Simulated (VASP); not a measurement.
CdAu:

```
Cd Au
1.0
     0.00000    2.55280    2.55280
     2.55280    0.00000    2.55280
     2.55280    2.55280    0.00000
Cd Au
1 1
Direct
  0.00000 0.00000 0.00000
  0.50000 0.50000 0.50000
```

The cell was built by a generator and needn't be a form met in nature.

Base run:

```yaml
Program: VASP 6.6.1
Functional: PBE
Potentials_or_basis: VASP PAW PBE potentials, release 64 (Cd, Au)
Cutoff: 520 eV
k_mesh: 6 × 6 × 6
Occupations: methfessel-paxton, width 0.0687 eV
Spin: no spin polarisation
```

Its results: band gap on the k mesh none (metal or under the smearing width); pressure 49.1 GPa.

**Question.** The run is repeated on the same cell with these changes: functional from PBE to revPBE; further incar settings from ALGO = Fast; EDIFF = 1e-06; NBANDS = 18 to ALGO = Normal; EDIFF = 1e-06; NBANDS = 18. What comes out?

**Answer.** Band gap on the k mesh none (metal or under the smearing width); pressure 52.1 GPa.

Caveats: the pressure on the cell as given is tens of GPa; the PAW data sets were made with another functional, which shifts forces and pressure a little (some runs).

Not every run made on this cell is shown here.

Wall times with 2 atoms in the input: revPBE single point, 16 s; PBE single point, 26 s. They ran on one MPI rank of AMD EPYC 7R43 (Zen 3). Launch command: `mpirun -np 1 vasp_std > vasp.out`. The times give a sense of scale, and aren't a controlled comparison. The hosts were shared with other jobs.
